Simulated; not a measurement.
Level of theory: DFT PBE, scalar-relativistic, plane waves, PAW. All cells share a 420 eV cutoff and Γ-centred k meshes spaced at most about 0.3 Å⁻¹ (about 0.25 or finer for metals, 2π included). No spin polarisation.

All energies are static (0 K, no zero-point motion).

Compare these two cells of Sr₃Zn₂H, each relaxed at this level.

1.

```cif
data_structure
_symmetry_space_group_name_H-M 'P4mm'
_symmetry_Int_Tables_number 99
_cell_length_a 5.1312
_cell_length_b 5.1312
_cell_length_c 8.6281
_cell_angle_alpha 90.000
_cell_angle_beta 90.000
_cell_angle_gamma 90.000
_cell_volume 227.18
loop_
_atom_site_label
_atom_site_type_symbol
_atom_site_symmetry_multiplicity
_atom_site_Wyckoff_symbol
_atom_site_fract_x
_atom_site_fract_y
_atom_site_fract_z
_atom_site_occupancy
Sr1 Sr 2 c 0.50000 0.00000 0.02521 1
Sr2 Sr 1 b 0.50000 0.50000 0.42433 1
Zn1 Zn 1 b 0.50000 0.50000 0.79892 1
Zn2 Zn 1 a 0.00000 0.00000 0.26770 1
H1 H 1 a 0.00000 0.00000 0.45863 1
```

2.

```cif
data_structure
_symmetry_space_group_name_H-M 'P6/mmm'
_symmetry_Int_Tables_number 191
_cell_length_a 5.7407
_cell_length_b 5.7407
_cell_length_c 6.1670
_cell_angle_alpha 90.000
_cell_angle_beta 90.000
_cell_angle_gamma 120.000
_cell_volume 176.01
loop_
_atom_site_label
_atom_site_type_symbol
_atom_site_symmetry_multiplicity
_atom_site_Wyckoff_symbol
_atom_site_fract_x
_atom_site_fract_y
_atom_site_fract_z
_atom_site_occupancy
Sr1 Sr 2 d 0.33333 0.66667 0.50000 1
Sr2 Sr 1 a 0.00000 0.00000 0.00000 1
Zn1 Zn 2 c 0.33333 0.66667 0.00000 1
H1 H 1 b 0.00000 0.00000 0.50000 1
```

Problem. Which form is favoured at zero pressure, and by what margin per atom?

Solution. Cell 2 is lower, by 53 meV/atom. Cell 1 has space group P4mm (No. 99), 37.9 Å³/atom and no gap on its mesh; cell 2 has space group P6/mmm (No. 191), 29.3 Å³/atom and no gap. Counting Sr or Zn atoms around H (for each partner element, those within 1.25 times its shortest distance or 1.15 times the sum of covalent radii, where it is the nearest in units of that sum or under 1.3), cell 1 has H 1 and cell 2 has H 8. The denser one is the lower, and pressure would at first widen the difference. Even the lower one lies +0.16 eV/atom against the reference forms of the elements (uncorrected), so neither is stable at this level. In cell 1, Sr on a site of symmetry 2mm has 4 Zn at 3.22–3.31 Å and 4 Sr at 3.63 Å; around Zn on its first site lie 5 Sr at 3.22–3.23 Å; around H lie 1 Zn at 1.65 Å and 4 Sr at 3.64 Å; 2 more sites not described. In cell 2, around Sr on a site of symmetry -6m2 lie 2 Zn at 3.08 Å, 3 Sr at 3.31 Å and 3 H at 3.31 Å; Zn has 2 Sr at 3.08 Å, 3 Zn at 3.31 Å and 3 Sr at 3.31 Å; H is surrounded by 2 Sr at 3.08 Å and 6 Sr at 3.31 Å; 1 more site not described. Both come from invented guesses. The lowest form computed isn't among them: it has space group P4/mmm (No. 123), 27.8 Å³/atom and lies 226 meV/atom below the best shown.

With hydrogen, zero-point motion can shift such differences by 10 meV/atom or more. Cells relaxed within their symmetry can be saddle points. Some structure types and database cells were kept out of the candidates from the start, so a known form may be missing.
